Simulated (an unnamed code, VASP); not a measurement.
**Two plane-wave programs on Si3O2**

```xyz
5
Lattice="3.4779 0.0000 0.0000 -1.7390 3.0120 0.0000 0.0000 0.0000 5.4320" Properties=species:S:1:pos:R:3 pbc="T T T"
Si    0.4347    0.7530    0.0000
Si    2.6085    0.0000    0.0000
Si   -1.3042    2.2590    0.0000
O     0.0000    2.0080    1.3580
O     1.7390    1.0040    4.0740
```

Change from the starting cell: species swapped into the Ce2O3 type (P321, No. 150).

Alike in both runs: task relaxation of cell and atoms; functional PBE; k mesh 6 × 6 × 4; occupations gaussian, width 0.1 eV; no spin polarisation.

|  | VASP | unnamed code |
| --- | --- | --- |
| version | VASP 6.6.1 | unnamed code |
| potentials or method | VASP PAW PBE potentials, release 64 (Si, O) | scalar-relativistic, plane waves, PAW |
| plane-wave cutoff (eV) | 600 | 420 |
| valence electrons in the cell | 24 | 24 |

|  | VASP | unnamed code | unnamed code less VASP |
| --- | --- | --- | --- |
| gap on the k mesh at the Fermi level, each at its own relaxed structure (eV) | none | none | - |
| relaxed volume (Å³/atom) | 15.84 | 16.13 | +0.288 |
| relaxed cell length with the largest relative difference (Å) | 4.308 | 4.345 | +0.0375 |
| energy change over the relaxation (meV/atom) | -6390 | -6458 | -68.4 |

A gap of «none» marks a metal or a gap that the smearing closes.

Caveats: the volume moved by over 15 % (VASP).

How long it took:

- unnamed code: 103 s of wall time on 1 thread of an Intel Xeon at 2.5 GHz (Skylake/Cascade Lake), started by `dft run input.yaml --threads 1 --pin off --max-ram 2560MiB --backend cpu --events-out ev --progress --plain --runs-dir out`.

Each time is that of a single run on a shared host, so it is rough. The unnamed code's time covers its whole relaxation, of 14 steps. The unnamed code was a development build.
